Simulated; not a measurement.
Elements on the sites of an ideal zinc blende lattice, at a guessed lattice constant:

```
CELL_PARAMETERS angstrom
-4.83050 -4.83050 0.00000
0.00000 4.83050 4.83050
-4.83050 4.83050 -4.83050
ATOMIC_POSITIONS crystal
N 0.33333 0.16667 0.91667
N 0.83333 0.16667 0.91667
N 0.16667 0.33333 0.58333
N 0.00000 0.50000 0.25000
N 0.33333 0.66667 0.91667
N 0.83333 0.66667 0.91667
N 0.66667 0.83333 0.58333
N 0.16667 0.83333 0.58333
N 0.50000 0.00000 0.25000
N 0.00000 0.00000 0.25000
Al 0.50000 0.00000 0.00000
Al 0.00000 0.00000 0.00000
Ga 0.33333 0.16667 0.66667
Ga 0.50000 0.50000 0.00000
Ga 0.00000 0.50000 0.00000
Ga 0.83333 0.66667 0.66667
Ga 0.33333 0.66667 0.66667
Ga 0.66667 0.83333 0.33333
Ga 0.16667 0.83333 0.33333
In 0.83333 0.16667 0.66667
In 0.66667 0.33333 0.33333
In 0.16667 0.33333 0.33333
Sb 0.66667 0.33333 0.58333
Sb 0.50000 0.50000 0.25000
```

Cell and atoms were relaxed without symmetry on coarser meshes and computed once more. All numbers below come from DFT PBE, scalar-relativistic, plane waves, PAW.

Settings: cutoff 420 eV, Γ-centred mesh 6×5×4 on the computed 24-atom cell, Gaussian smearing of 0.10 eV; no spin polarisation.

The relaxation ran on 2×2×2 (shifted) and then 4×3×3 k points with a smearing of 0.1 eV, from sites shaken by 0.02 Å.

Question: What does the relaxation give?

Answer: A volume of 15.32 Å³/atom and a gap on the mesh of 0.13 eV. It lies 0.15 eV/atom below the elements' standard states (static lattices, no corrections for gases). The atoms leave their sites by 0.88 Å (root mean square) and 1.52 Å at most, and the cell stretches by up to 29.6 % at fixed volume, so the lattice hasn't survived.

```
N Al Ga In Sb
1.0
    -4.21161   -4.69727   -0.26897
    -0.12967    5.09799    6.75119
    -3.99620    4.21162   -5.73322
N Al Ga In Sb
10 2 7 3 2
Direct
  0.30875 0.06443 0.98437
  0.79275 0.07676 0.00265
  0.24075 0.28706 0.72016
  0.04555 0.57848 0.16091
  0.31155 0.68990 0.85396
  0.81380 0.70689 0.88529
  0.69952 0.87703 0.59623
  0.18224 0.86421 0.58179
  0.48105 0.94997 0.25980
  0.99372 0.96427 0.27700
  0.46757 0.92960 0.02800
  0.98302 0.96880 0.04280
  0.31561 0.10639 0.76412
  0.46062 0.53854 0.88010
  0.98250 0.56971 0.91859
  0.84526 0.72369 0.63853
  0.37876 0.76921 0.65156
  0.67705 0.86895 0.35064
  0.16955 0.83922 0.32625
  0.86124 0.18389 0.77854
  0.71785 0.30913 0.15045
  0.22278 0.26017 0.43440
  0.72707 0.36155 0.49509
  0.33173 0.50789 0.20309
```

Spin-orbit coupling is left out, which matters for the bands of heavy elements. An odd mesh misses points on the zone edge, so a gap read on it can be too wide.

Cost: 2 runs of about 33 core-minutes in all (earlier runs that led there not counted), on Intel Xeon Platinum 8259CL (Skylake/Cascade Lake) (shared hosts).